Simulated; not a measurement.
# NaFeO2-type LiAcO₂

Level of theory: DFT, PBE, scalar-relativistic, no spin polarisation; plane waves to 600 eV with PAW datasets, 8×8×8 k-mesh, Gaussian smearing of 0.05 eV; PAW files: the program's generated set soft_2.

```yaml
crystal:
  lattice:
    - [1.89496, 1.09406, 5.15959]
    - [-1.89496, 1.09406, 5.15959]
    - [0.00000, -2.18811, 5.15959]
  atoms:
    - { symbol: Li, position: [0.50000, 0.50000, 0.50000] }
    - { symbol: Ac, position: [0.00000, 0.00000, 0.00000] }
    - { symbol: O, position: [0.25222, 0.25222, 0.25222] }
    - { symbol: O, position: [0.74778, 0.74778, 0.74778] }
```

The start was a prototype's sites filled with these elements, not a measured cell.

The cell is relaxed to zero pressure at this level.

The cell has space group R-3m (read at 0.01 Å). In it the stress is 0.00, 0.00, -0.05, 0.00, 0.00, 0.00 GPa and the largest force component 0.002 eV/Å. Each change below starts from this cell, without further relaxation. Stress is in GPa, positive in compression, in the order xx, yy, zz, yz, xz, xy; energies are counted from the cell above.

What happens when atom 3 (O) is moved by 0.12 Å along x?

The energy changes by 23.1 meV per cell, and the force on it along the shift is -0.387 eV/Å (−F/u = 3.23 eV/Å²). Stress: 0.33, 0.16, 0.25, 0.13, 1.63, 1.55. The gap on the mesh goes from 3.17 eV to 3.07 eV.
```
atom  Fx (eV/Å)      Fy      Fz
 Li1     -0.072   0.005  -0.004
 Ac2      0.297   0.051   0.070
  O3     -0.387  -0.058  -0.073
  O4      0.163   0.002   0.007
```
In a harmonic crystal the energy would rise by −½F·u = ½ × 3.23 × 0.12² eV = 23.2 meV, which matches.

What stress follows from an engineering strain of 2 % in xx, atoms carried along?

-3.77, -1.48, -1.20, 0.24, 0.00, 0.00 GPa; the energy changes by 15.4 meV per cell. The gap on the mesh goes from 3.17 eV to 3.07 eV.
```tsv
atom	Fx (eV/Å)	Fy	Fz
Li1	0.000	0.000	0.000
Ac2	0.000	0.000	0.000
O3	0.000	0.091	0.137
O4	0.000	-0.091	-0.137
```
The change of the stress over the strain gives a clamped-atom stiffness of about 188 GPa for this component, a secant value that lies under the elastic constant in tension and over it in compression, by several per cent for each per cent of strain.
In a harmonic crystal the energy would rise by V(½Cε² − σ₀ε), with σ₀ the stress of the unstrained cell, = 15.1 meV, which matches.

What stress follows from an engineering strain of 1 % in yy, atoms carried along?

-0.75, -1.95, -0.65, -0.11, 0.00, 0.00 GPa; the energy changes by 3.9 meV per cell. The gap on the mesh goes from 3.17 eV to 3.13 eV.
```
atom  Fx (eV/Å)      Fy      Fz
 Li1      0.000   0.000   0.000
 Ac2      0.000   0.000   0.000
  O3      0.000  -0.048   0.070
  O4      0.000   0.048  -0.070
```
The change of the stress over the strain gives a clamped-atom stiffness of about 195 GPa for this component, a secant value that lies under the elastic constant in tension and over it in compression, by several per cent for each per cent of strain.
In a harmonic crystal the energy would rise by V(½Cε² − σ₀ε), with σ₀ the stress of the unstrained cell, = 3.9 meV, which matches.

All atoms and the cell are disturbed at random:
```xyz
4
Lattice="1.8986 1.1032 5.2159 -1.8873 1.0545 5.2221 -0.0365 -2.1674 5.2211" Properties=species:S:1:pos:R:3 pbc="T T T"
Li    0.0641    0.0123    7.8986
Ac   -0.0797    0.0217   -0.0566
O     0.0312    0.0952    3.9562
O    -0.0533   -0.1438   11.6905
```
Give the energy change, the stress and the forces.

126.5 meV per cell; stress 4.43, -0.25, 1.10, 3.16, 1.59, -0.46 GPa. The gap on the mesh goes from 3.17 eV to 3.03 eV.
```tsv
atom	Fx (eV/Å)	Fy	Fz
Li1	-0.042	0.043	-0.448
Ac2	0.667	-0.023	0.823
O3	-0.409	-0.463	-0.421
O4	-0.216	0.444	0.046
```

All atoms and the cell are disturbed at random:
```xyz
4
Lattice="1.7602 1.0463 5.1829 -1.9413 1.0297 5.2530 -0.1049 -2.2340 5.2514" Properties=species:S:1:pos:R:3 pbc="T T T"
Li   -0.2283    0.0024    7.7157
Ac    0.1535   -0.1866    0.3985
O    -0.0488   -0.0677    3.7704
O    -0.3056    0.0149   11.6463
```
Give the energy change, the stress and the forces.

2096.7 meV per cell; stress 7.05, 26.43, -4.66, -8.61, 5.33, 7.51 GPa. The gap on the mesh goes from 3.17 eV to 2.06 eV.
```tsv
atom	Fx (eV/Å)	Fy	Fz
Li1	0.335	-0.223	2.491
Ac2	-1.633	3.188	-6.037
O3	-0.025	0.081	0.755
O4	1.322	-3.045	2.791
```

1 move too small to change the energy by 0.15 meV is left out.

Semilocal functionals underestimate band gaps, commonly by a third or more. These numbers lack spin–orbit coupling.

Timing: 6 timed runs behind this (PBE single point; inputs of 4 atoms) took 6.8 to 26 s of wall time each (median 19 s), on 2 threads of Intel Xeon 6975P-C (Granite Rapids). Launch command: `dft run input.yaml --threads 2 --pin off --max-ram 3072MiB --backend cpu --events-out ev --progress --plain --runs-dir out`. The hosts were shared, and the program was a development build.
